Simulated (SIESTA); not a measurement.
# CuO (P1) in SIESTA: convergence with EnergyShift, part 2 of 2

SIESTA 5.4.2. Earlier steps stand in the parts before.

## 3. With EnergyShift 0.03

CuO.fdf

```
SystemName                      CuO
SystemLabel                     CuO
NumberOfSpecies                 2
NumberOfAtoms                   4
%block ChemicalSpeciesLabel
  1  29 Cu
  2   8 O
%endblock ChemicalSpeciesLabel

LatticeConstant                 1.0 Ang
%block LatticeVectors
     3.1795331000     0.0000000000     0.0000000000
    -1.5897665500     2.7535564400     0.0000000000
     0.0000000000     0.0000000000     4.4314907300
%endblock LatticeVectors
AtomicCoordinatesFormat         Fractional
%block AtomicCoordinatesAndAtomicSpecies
     0.0143570000     0.0135510000     0.0043770000  1  Cu
    -0.0205790000    -0.0050740000     0.4938040000  1  Cu
     0.3328320000     0.6608030000     0.2502360000  2  O
     0.6533420000     0.3179480000     0.7458560000  2  O
%endblock AtomicCoordinatesAndAtomicSpecies

%block kgrid.MonkhorstPack
    6   0   0  0.0
    0   6   0  0.0
    0   0   3  0.0
%endblock kgrid.MonkhorstPack
XC.Functional                   GGA
XC.Authors                      PBE
PAO.BasisSize                   DZP
PAO.EnergyShift                 0.03 Ry
Mesh.Cutoff                     800 Ry
OccupationFunction              FD
ElectronicTemperature           0.05 eV
MaxSCFIterations                120
SCF.MustConverge                false
SCF.Mixer.Method                Pulay
SCF.Mixer.Weight                0.25
SCF.Mixer.History               8
SCF.DM.Tolerance                5.0e-05
SCF.H.Tolerance                 1.0e-03 eV
WriteForces                     true
Charge.Mulliken                 end
%block PAO.Basis
  Cu 5
  n=3 0 2
    1.946 0.000
  n=4 0 2
    5.382 0.000
  n=3 1 2
    2.134 0.000
  n=4 1 1
    5.382
  n=3 2 2
    3.320 0.000
%endblock PAO.Basis
```

Potentials or basis: PseudoDojo 0.4 standard (PBE files), DZP (energy shift 0.03 Ry; two zetas on semicore shells).

The run is started by

```sh
> siesta CuO.fdf > CuO.out 2>&1
```

Results (log left out):

```
Free energy            : -11207.8555 eV
Pressure               : -15.2 GPa
Largest force          : 0.965 eV/Å
Band gap on the k mesh : none (metal or under the smearing width)
```

## 4. With EnergyShift 0.02

Changes to CuO.fdf since step 3:

```diff
@@ -31,3 +31,3 @@
 PAO.BasisSize                   DZP
-PAO.EnergyShift                 0.03 Ry
+PAO.EnergyShift                 0.02 Ry
 Mesh.Cutoff                     800 Ry
@@ -47,11 +47,11 @@
   n=3 0 2
-    1.946 0.000
+    2.022 0.000
   n=4 0 2
-    5.382 0.000
+    5.715 0.000
   n=3 1 2
-    2.134 0.000
+    2.226 0.000
   n=4 1 1
-    5.382
+    5.715
   n=3 2 2
-    3.320 0.000
+    3.590 0.000
 %endblock PAO.Basis
```

Potentials or basis: PseudoDojo 0.4 standard (PBE files), DZP (energy shift 0.02 Ry; two zetas on semicore shells).

The run is started by

```sh
> siesta < CuO.fdf > CuO.out 2>&1
```

It converged, with:

```yaml
Free_energy: -11210.7988 eV
Pressure: -5.1 GPa
Largest_force: 1.085 eV/Å
Band_gap_on_the_k_mesh: none (metal or under the smearing width)
```

## 5. With EnergyShift 0.01

Changes to CuO.fdf since step 4:

```diff
@@ -31,3 +31,3 @@
 PAO.BasisSize                   DZP
-PAO.EnergyShift                 0.02 Ry
+PAO.EnergyShift                 0.01 Ry
 Mesh.Cutoff                     800 Ry
@@ -47,11 +47,11 @@
   n=3 0 2
-    2.022 0.000
+    2.152 0.000
   n=4 0 2
-    5.715 0.000
+    6.292 0.000
   n=3 1 2
-    2.226 0.000
+    2.384 0.000
   n=4 1 1
-    5.715
+    6.292
   n=3 2 2
-    3.590 0.000
+    4.057 0.000
 %endblock PAO.Basis
```

Potentials or basis: PseudoDojo 0.4 standard (PBE files), DZP (energy shift 0.01 Ry; two zetas on semicore shells).

The run is started by

```sh
> siesta CuO.fdf > CuO.out 2>&1
```

Results (log left out):

- Free energy: -11213.0036 eV
- Pressure: 5.4 GPa
- Largest force: 1.155 eV/Å
- Band gap on the k mesh: none (metal or under the smearing width)

## 6. With EnergyShift 0.005

Changes to CuO.fdf since step 5:

```diff
@@ -31,3 +31,3 @@
 PAO.BasisSize                   DZP
-PAO.EnergyShift                 0.01 Ry
+PAO.EnergyShift                 0.005 Ry
 Mesh.Cutoff                     800 Ry
@@ -47,11 +47,11 @@
   n=3 0 2
-    2.152 0.000
+    2.276 0.000
   n=4 0 2
-    6.292 0.000
+    6.858 0.000
   n=3 1 2
-    2.384 0.000
+    2.542 0.000
   n=4 1 1
-    6.292
+    6.858
   n=3 2 2
-    4.057 0.000
+    4.548 0.000
 %endblock PAO.Basis
```

Potentials or basis: PseudoDojo 0.4 standard (PBE files), DZP (energy shift 0.005 Ry; two zetas on semicore shells).

The run is started by

```sh
> siesta CuO.fdf > CuO.out 2>&1
```

The run converged. Its results:

```yaml
Free_energy: -11213.8051 eV
Pressure: 9.0 GPa
Largest_force: 1.153 eV/Å
Band_gap_on_the_k_mesh: none (metal or under the smearing width)
```

## 7. With EnergyShift 0.003

Changes to CuO.fdf since step 6:

```diff
@@ -31,3 +31,3 @@
 PAO.BasisSize                   DZP
-PAO.EnergyShift                 0.005 Ry
+PAO.EnergyShift                 0.003 Ry
 Mesh.Cutoff                     800 Ry
@@ -47,11 +47,11 @@
   n=3 0 2
-    2.276 0.000
+    2.369 0.000
   n=4 0 2
-    6.858 0.000
+    7.268 0.000
   n=3 1 2
-    2.542 0.000
+    2.657 0.000
   n=4 1 1
-    6.858
+    7.268
   n=3 2 2
-    4.548 0.000
+    4.927 0.000
 %endblock PAO.Basis
```

Potentials or basis: PseudoDojo 0.4 standard (PBE files), DZP (energy shift 0.003 Ry; two zetas on semicore shells).

The run is started by

```sh
> siesta < CuO.fdf > CuO.out 2>&1
```

The run converged. Its results:

```
Free energy            : -11214.0949 eV
Pressure               : 8.7 GPa
Largest force          : 1.149 eV/Å
Band gap on the k mesh : none (metal or under the smearing width)
```

## 8. With EnergyShift 0.002

Changes to CuO.fdf since step 7:

```diff
@@ -31,3 +31,3 @@
 PAO.BasisSize                   DZP
-PAO.EnergyShift                 0.003 Ry
+PAO.EnergyShift                 0.002 Ry
 Mesh.Cutoff                     800 Ry
@@ -47,11 +47,11 @@
   n=3 0 2
-    2.369 0.000
+    2.442 0.000
   n=4 0 2
-    7.268 0.000
+    7.595 0.000
   n=3 1 2
-    2.657 0.000
+    2.749 0.000
   n=4 1 1
-    7.268
+    7.595
   n=3 2 2
-    4.927 0.000
+    5.222 0.000
 %endblock PAO.Basis
```

Potentials or basis: PseudoDojo 0.4 standard (PBE files), DZP (energy shift 0.002 Ry; two zetas on semicore shells).

The run is started by

```sh
> siesta < CuO.fdf > CuO.out 2>&1
```

The run converged. Its results:

```yaml
Free_energy: -11214.2655 eV
Pressure: 8.4 GPa
Largest_force: 1.127 eV/Å
Band_gap_on_the_k_mesh: none (metal or under the smearing width)
```

## 9. With EnergyShift 0.001

Changes to CuO.fdf since step 8:

```diff
@@ -31,3 +31,3 @@
 PAO.BasisSize                   DZP
-PAO.EnergyShift                 0.002 Ry
+PAO.EnergyShift                 0.001 Ry
 Mesh.Cutoff                     800 Ry
@@ -47,11 +47,11 @@
   n=3 0 2
-    2.442 0.000
+    2.568 0.000
   n=4 0 2
-    7.595 0.000
+    8.147 0.000
   n=3 1 2
-    2.749 0.000
+    2.902 0.000
   n=4 1 1
-    7.595
+    8.147
   n=3 2 2
-    5.222 0.000
+    5.749 0.000
 %endblock PAO.Basis
```

Potentials or basis: PseudoDojo 0.4 standard (PBE files), DZP (energy shift 0.001 Ry; two zetas on semicore shells).

The run is started by

```sh
> siesta CuO.fdf > CuO.out 2>&1
```

It converged, with:

| Property | Result |
| --- | --- |
| Free energy | -11214.4720 eV |
| Pressure | 8.1 GPa |
| Largest force | 1.111 eV/Å |
| Band gap on the k mesh | none (metal or under the smearing width) |

## 10. Summary

```
EnergyShift  energy less the tightest run, at zero smearing (meV/atom)  pressure (GPa)  largest force (eV/Å)  SCF cycles
       0.05                                                    3421.45          -37.16                 1.131          13
       0.03                                                    1654.24          -15.16                 0.965          12
       0.02                                                     918.37           -5.10                 1.085          13
       0.01                                                     367.18            5.39                 1.155          13
      0.005                                                     166.77            9.02                 1.153          12
      0.003                                                      94.31            8.73                 1.149          12
      0.002                                                      51.65            8.43                 1.127          12
      0.001                                                       0.00            8.05                 1.111          12
```

Not settled before the last step: the energy (to 1 meV/atom), the pressure (to 0.1 GPa), the largest force (to 0.005 eV/Å). The tightest run that finished is the yardstick and may itself not be fully converged.

Caveats: all runs use coarse meshes; short orbitals over semicore shells can move pressures by several GPa; the basis of atomic orbitals isn't converged, which shifts pressures, moduli and gaps; the run has no spin polarisation; semilocal functionals often make such compounds metallic where correlation or magnetic order opens a gap, which also shifts bond lengths.
